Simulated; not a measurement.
Theory: DFT PBE, scalar-relativistic, plane waves, PAW. Settings: cutoff 420 eV, Γ-centred meshes spaced at most about 0.3 Å⁻¹ (2π included), Gaussian smearing. No spin polarisation in the final relaxations.

These are static total energies at zero pressure. All come from trial cells, and lower structures may exist.

**Question.** These unrelaxed guesses for Al₂InN₃ are each relaxed within their symmetry. Order them by the energy at which they end, lowest first.
A.

```xyz
12
Lattice="6.0135 0.0000 0.0000 -3.0067 5.2078 0.0000 0.0000 0.0000 5.5945" Properties=species:S:1:pos:R:3 pbc="T T T"
Al    0.0000    0.0000    0.0000
Al    2.0045    3.4719    2.7973
Al    2.0045    0.0000    2.7973
Al   -1.0022    1.7359    2.7973
In    0.0000    3.4719    0.0000
In    3.0067    1.7359    0.0000
N     0.0000    3.4719    2.0979
N     0.0000    0.0000    2.0979
N     3.0067    1.7359    2.0979
N     2.0045    3.4719    4.8952
N     2.0045    0.0000    4.8952
N    -1.0022    1.7359    4.8952
```

B.

```xyz
6
Lattice="3.4565 0.0000 0.0000 -1.7282 2.9934 0.0000 0.0000 0.0000 8.4666" Properties=species:S:1:pos:R:3 pbc="T T T"
Al    0.0000    0.0000    0.0000
Al    1.7282    0.9978    2.8222
In    0.0000    1.9956    5.6444
N     0.0000    0.0000    6.3500
N     0.0000    1.9956    3.5278
N     1.7282    0.9978    0.7056
```

**Answer.** A (ends in P31m, 0 meV/atom), B (ends in P3m1, 54 meV/atom).

Cells relaxed within their symmetry can be saddle points. Some structure types and database cells were kept out of the candidates from the start, so a known form may be missing.

Timing: of two of the runs behind this (PBE cell relaxation; inputs of 6 to 12 atoms), the shorter needed 1.7 min of wall time and the longer 3.1 min, on one thread of Intel Xeon at 2.5 GHz (Skylake/Cascade Lake). Launch command: `dft run input.yaml --threads 1 --pin off --max-ram 2560MiB --backend cpu --events-out ev --progress --plain --runs-dir out`. The hosts were shared with other jobs. The program was a development build.
